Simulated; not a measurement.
Computed with DFT PBE, scalar-relativistic, plane waves, PAW. All cells share a 420 eV cutoff and Γ-centred k meshes spaced at most about 0.3 Å⁻¹ (about 0.25 or finer for metals, 2π included). Spin is collinear in cells that carry moments; the others ran without spin or lost their moments.

Temperature and zero-point effects are left out.

Question: Order these relaxed structures of Li4Mo by energy, lowest first, with the energy over the lowest of them.
A.
(parallel moments up to 2.9 μB)
```
CELL_PARAMETERS angstrom
-3.18651 3.18651 3.18651
3.18651 -3.18651 3.18651
3.18651 3.18651 -3.18651
ATOMIC_POSITIONS crystal
Li 0.50000 0.50000 0.50000
Li 0.50000 0.00000 0.00000
Li 0.00000 0.00000 0.50000
Li 0.00000 0.50000 0.00000
Mo 0.00000 0.00000 0.00000
```

B.
(parallel moments up to 2.8 μB)
```
CELL_PARAMETERS angstrom
5.49627 0.00000 0.00000
-2.74814 4.75991 0.00000
0.00000 0.00000 5.35214
ATOMIC_POSITIONS crystal
Li 0.50000 0.00000 0.95118
Li 0.00000 0.50000 0.95118
Li 0.50000 0.50000 0.95118
Li 0.00000 0.00000 0.68934
Mo 0.00000 0.00000 0.17844
```

C.
(no moments)
```
CELL_PARAMETERS angstrom
2.75400 0.00000 0.00000
-1.37700 2.38503 0.00000
0.00000 0.00000 12.70377
ATOMIC_POSITIONS crystal
Li 0.33333 0.66667 0.80915
Li 0.33333 0.66667 0.39830
Li 0.66667 0.33333 0.19085
Li 0.66667 0.33333 0.60170
Mo 0.00000 0.00000 0.00000
```

Answer: C (0 meV/atom), A (790 meV/atom), B (867 meV/atom). Forms: C P-3m1; A Im-3m; B P6mm. Counting all near atoms (those within 1.25 times the shortest distance at each site; a plus sign parts nearer from farther groups; a slash parts the counts of unlike sites): C has Li 12/6+6, Mo 12; A has Li 2+6, Mo 8; B has Li 2+6/8, Mo 8. All come from invented guesses. Even the lowest of the cells shown lies +0.22 eV/atom against the elements.

Another magnetic order may lie lower. Cells relaxed within their symmetry can be saddle points. Some types were kept out of the candidates beforehand, so the set may lack a known form.
